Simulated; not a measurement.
Crystal: TiAs.

```xyz
2
Lattice="0.0000 2.8816 2.8816 2.8816 0.0000 2.8816 2.8816 2.8816 0.0000" Properties=species:S:1:pos:R:3 pbc="T T T"
Ti    0.0000    0.0000    0.0000
As    4.3224    4.3224    4.3224
```

The cell was built by a generator and needn't be a form met in nature.

- Program: an electronic-structure code
- Task: relaxation of cell and atoms
- Functional: r2SCAN
- Dispersion: rVV10
- Potentials or basis: built-in PAW
- Cutoff: 500 eV (not typed: the program's choice for these potentials)
- k mesh: 8 × 8 × 8
- Occupations: fermi-dirac, width 0.05 eV
- Spin: no spin polarisation

At the start: volume 23.93 Å³/atom.

**Question.** How do energy, volume and symmetry change on relaxing?

**Answer.** It ends after 4 steps and the volume is 23.39 Å³/atom (-2.2 %); space group F-43m (No. 216, to 0.05 Å).

The path:
| step | energy change (eV) | largest force (eV/Å) | volume (Å³) |
| --- | --- | --- | --- |
| 1 | 0.0000 | 0.0000 | 47.85 |
| 2 | -0.0064 | 0.0000 | 46.65 |
| 3 | -0.0064 | 0.0000 | 46.79 |
| 4 | -0.0061 | 0.0000 | 46.79 |

Final structure:
```
Ti As
1.0
     0.00000    2.85996    2.85996
     2.85996    0.00000    2.85996
     2.85996    2.85996    0.00000
Ti As
1 1
Direct
  0.00000 0.00000 0.00000
  0.75000 0.75000 0.75000
```

Caveat: the plane-wave basis is chosen anew once the cell has moved, so the energies of steps on either side of that aren't comparable; pairwise dispersion overbinds metals, which lowers pressure and volume; the PAW data sets come from PBE, with cores solved anew for the run's functional, which leaves a small shift of forces and pressure.

The run behind this (2 atoms in its input) took 23 s of wall time on 2 threads of Arm Neoverse V1, with a peak memory of 0.58 GiB. Launch command: `dft run input.yaml --threads 2 --pin off --max-ram 5632MiB --backend cpu --events-out ev --progress --plain --runs-dir out`. The host was shared, and the program was a development build.
